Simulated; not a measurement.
Input file of a DFT run on GdSe with the unnamed code:

```yaml
crystal:
  lattice:
    - [0.0, 2.8831813013, 2.8831813013]
    - [2.8831813013, 0.0, 2.8831813013]
    - [2.8831813013, 2.8831813013, 0.0]
  atoms:
    - { symbol: Gd, position: [0.5, 0.5, 0.5], spin: 7.74 }
    - { symbol: Se, position: [0.0, 0.0, 0.0] }
basis:
  ecutwfc: 420
  ecutrho_ratio: 4
kpoints:
  mp_grid: { grid: [6, 6, 6] }
hamiltonian:
  xc: hse06
scf:
  occupations: { method: gaussian, width: 0.05 }
output:
  forces: true
  stress: true
  eigenvalues: true
  populations: true
magnetization:
  spin_polarized: true
checkpoint:
  read: start.run
```

Launched as:
```sh
dft run input.yaml --threads 4 --pin off --max-ram 8192MiB --backend cpu --events-out ev --progress --plain --runs-dir out
```

The folder start.run holds the converged state of an earlier run on the same cell; the run starts from that state's density and uses only the symmetry operations that the state has.

The start was a prototype's sites filled with these elements; the Crystallography Open Database holds the compound in this structure.

Task: About how long does the run take on 4 threads of Intel(R) Xeon(R) Platinum 8259CL CPU @ 2.50GHz (Skylake/Cascade Lake), on a shared host, and how much memory does it need?

Result: About 47 s, with a peak of 1.8 GiB.

The output:

```
Warning: checkpoint.read: hamiltonian.xc differs: saved pbe, current hse06; the SCF iterates under this deck's functional from the saved state
Gd: projections on atomic orbitals take those of the free atom [Kr 4d10] 4f7 5s2 5p6 5d1 6s2, of charge +0.00 (hamiltonian.pseudopotentials.projection_atoms); the dataset's partial waves leave at most 2.5e-4 of an orbital's norm unspanned inside its sphere
Pseudopotentials: kind: paw
Pseudopotential: Gd, paw, valence charge 18, recommended cutoff 420 eV (normal), Gd.paw
Pseudopotential: Se, paw, valence charge 16, recommended cutoff 420 eV (normal), Se.paw
Crystal: 2 atoms, lattice volume = 47.934 Å³
Basis set: ecut = 420 eV, 941 PW (Γ), exchange–correlation on 60×60×60 points (8 copies of the dense FFT grid, shifted against one another)
Bands: 26, of which v1, the nominal top of the filled ones, is band 17 counted from 1 (16 counted from 0)
Symmetry: 48 space group operations
Space group: Fm-3m (ITA 225), of the structure as read, at distance tolerance 3.6e-5 Å
Magnetic group: BNS 225.116 (UNI 1618), of the structure as read, at distance tolerance 3.6e-5 Å
k-points: 16 of 216
Initial density: read from a saved state, or passed on in memory by an earlier SCF of this step, an earlier step, the calling program or the single point that the run made first
Starting moments: Σ|m| = 7.74 μB on 1 of 2 sites; this step starts from the density that it was given
Initial wavefunctions: pseudopotential atomic-orbital guess
Functional: x = pbe(κ = 0.804, μ = 0.21951) + 0.25 (exact − pbe) at short range (hse, ω = 0.20787 Å⁻¹), c = pbe(β = 0.06672); HSE06 as pw.x's `hse` composes it (authors' and Libxc's form: `xc: wpbeh`)
Frozen-core exchange: fock
iter 1 solved again at ethr=5.89e-5 eV; its pass at ethr=1.00e-1 eV (dr2=2.00e-2 eV) is discarded
```

```
SCF iter   1: F=—  HF=-14809.025865 eV  |F-HF|=—  |Δ(HF+E_count)|=         —  Δρ=7.22e-3 (↑7.22e-3 ↓4.71e-3)  dr2=6.95e-2  dr2_m=1.43e-3  M=7.019 μB ∫|m|=7.107 μB  β_m=0.30  ethr=5.89e-5  ⟨swp⟩=4.8  Hψ=4620  notcnv=0
SCF iter   2: F=—  HF=-14809.278090 eV  |F-HF|=—  |Δ(HF+E_count)|=   2.52e-1  Δρ=2.83e-3 (↑2.83e-3 ↓1.66e-3)  dr2=1.99e-2  dr2_m=8.93e-4  M=7.060 μB ∫|m|=7.146 μB  β_m=0.37  ethr=5.41e-5  ⟨swp⟩=4.0  Hψ=2428  notcnv=0
SCF iter   3: F=—  HF=-14809.293741 eV  |F-HF|=—  |Δ(HF+E_count)|=   1.57e-2  Δρ=1.54e-3 (↑1.28e-3 ↓1.54e-3)  dr2=3.64e-3  dr2_m=5.21e-4  M=7.083 μB ∫|m|=7.171 μB  β_m=0.47  ethr=6.65e-6  ⟨swp⟩=3.5  Hψ=2380  notcnv=0
SCF iter   4: F=—  HF=-14809.296699 eV  |F-HF|=—  |Δ(HF+E_count)|=   2.96e-3  Δρ=8.64e-4 (↑5.73e-4 ↓8.64e-4)  dr2=4.90e-4  dr2_m=1.80e-4  M=7.083 μB ∫|m|=7.178 μB  β_m=0.60  ethr=1.63e-6  ⟨swp⟩=3.8  Hψ=2086  notcnv=0
SCF iter   5: F=-14809.297151 eV  HF=-14809.297149 eV  |F-HF|=1.61e-6  |Δ(HF+E_count)|=   4.51e-4  Δρ=2.16e-4 (↑1.84e-4 ↓2.16e-4)  dr2=4.63e-6  dr2_m=1.53e-5  M=7.083 μB ∫|m|=7.184 μB  ethr=4.76e-9  ⟨swp⟩=4.4  Hψ=4525  notcnv=0  defer=3
SCF 1 stopped early in 5 iterations: F = -14809.297151 eV  dr2 = 4.63e-6
SCF iter   1: F=—  HF=-14809.301474 eV  |F-HF|=—  |Δ(HF+E_count)|=         —  Δρ=1.61e-4 (↑1.14e-4 ↓1.61e-4)  dr2=3.44e-5  dr2_m=2.81e-6  M=7.083 μB ∫|m|=7.182 μB  β_m=0.30  ethr=1.32e-5  ⟨swp⟩=3.2  Hψ=1930  notcnv=0
SCF iter   2: F=—  HF=-14809.301490 eV  |F-HF|=—  |Δ(HF+E_count)|=   1.53e-5  Δρ=1.24e-4 (↑5.94e-5 ↓1.24e-4)  dr2=1.08e-5  dr2_m=1.64e-6  M=7.083 μB ∫|m|=7.182 μB  β_m=0.42  ethr=9.58e-8  ⟨swp⟩=4.0  Hψ=1912  notcnv=0
SCF iter   3: F=—  HF=-14809.301491 eV  |F-HF|=—  |Δ(HF+E_count)|=   1.50e-6  Δρ=5.39e-5 (↑2.83e-5 ↓5.39e-5)  dr2=1.40e-6  dr2_m=3.54e-7  M=7.083 μB ∫|m|=7.182 μB  β_m=0.50  ethr=3.16e-8  ⟨swp⟩=3.5  Hψ=1641  notcnv=0
SCF iter   4: F=—  HF=-14809.301491 eV  |F-HF|=—  |Δ(HF+E_count)|=   2.26e-7  Δρ=2.81e-5 (↑1.26e-5 ↓2.81e-5)  dr2=1.49e-7  dr2_m=1.24e-7  M=7.083 μB ∫|m|=7.182 μB  β_m=0.63  ethr=3.87e-9  ⟨swp⟩=3.6  Hψ=2068  notcnv=0
SCF iter   5: F=—  HF=-14809.301492 eV  |F-HF|=—  |Δ(HF+E_count)|=   2.48e-7  Δρ=6.16e-6 (↑2.94e-6 ↓6.16e-6)  dr2=9.37e-9  dr2_m=6.94e-9  M=7.083 μB ∫|m|=7.182 μB  β_m=0.62  ethr=4.30e-10  ⟨swp⟩=3.9  Hψ=2009  notcnv=0
SCF iter   6: F=-14809.301492 eV  HF=-14809.301492 eV  |F-HF|=1.15e-10  |Δ(HF+E_count)|=   1.78e-8  Δρ=1.68e-6 (↑1.68e-6 ↓1.30e-6)  dr2=6.49e-10  dr2_m=7.31e-10  M=7.083 μB ∫|m|=7.182 μB  ethr=2.49e-11  ⟨swp⟩=4.3  Hψ=2494  notcnv=0
SCF 2 converged in 6 iterations: F = -14809.301492 eV  dr2 = 6.49e-10
SCF iter   1: F=—  HF=-14809.301493 eV  |F-HF|=—  |Δ(HF+E_count)|=         —  Δρ=3.07e-6 (↑2.01e-6 ↓3.07e-6)  dr2=2.85e-9  dr2_m=1.41e-9  M=7.083 μB ∫|m|=7.182 μB  β_m=0.30  ethr=5.23e-9  ⟨swp⟩=3.4  Hψ=1788  notcnv=0
SCF iter   2: F=-14809.301493 eV  HF=-14809.301493 eV  |F-HF|=6.17e-10  |Δ(HF+E_count)|=   7.53e-9  Δρ=2.11e-6 (↑1.31e-6 ↓2.11e-6)  dr2=8.88e-10  dr2_m=8.40e-10  M=7.083 μB ∫|m|=7.182 μB  ethr=7.44e-12  ⟨swp⟩=4.5  Hψ=2367  notcnv=0
```

```
SCF 3 converged in 2 iterations: F = -14809.301493 eV  dr2 = 8.88e-10
hybrid SCF converged: 3 outer / 13 inner (+0 warm-up), last move |dexx| = 5.13e-9 eV, tail = 6.06e-9 eV
Magnetization: 7.0833 μB (20.5417 up, 13.4583 down)
Absolute magnetization: 7.1786 μB (∫|ρ↑−ρ↓|, with the PAW one-centre terms)
Per-site moments (μB) at R_I (Å): [(7.03571, 1.18931), (-0.04549, 1.18931)]
Free energy (F): -14809.301493 eV
Frozen-core exchange: fock
E sigma→0 (E₀):  -14809.300977 eV
Entropy (-TS):   -0.001032 eV (-0.516 meV/atom)
Fermi energy:    14.798184 eV
--- Forces (eV/Å), atoms counted from 1 ---
  atom   1  Gd     0.00000000     0.00000000     0.00000000
  atom   2  Se     0.00000000     0.00000000     0.00000000
--- Stress (GPa, compression-positive) ---
        1.761939       0.000000       0.000000
        0.000000       1.761939       0.000000
        0.000000       0.000000       1.761939
  P = ⅓ Tr σ = 1.7619 GPa (17.619 kbar)
--- Löwdin populations: 2 sites ---
  site symbol       q [e]    m [muB]
     0     Gd     17.7090     7.1406
     1     Se     16.2205    -0.0535
```

In short (HSE06): pressure 1.8 GPa, gap on the mesh zero (metallic), site spin moments Gd 7.04 μB.

No spin–orbit coupling, a notable omission for heavy elements. The run wasn't fully tested for a lower electronic state. Pressures of hybrids are less tightly converged. For a metal under a hybrid functional this mesh is coarse. Site moments are of spin, integrated over atomic spheres. No antiparallel order was tried.
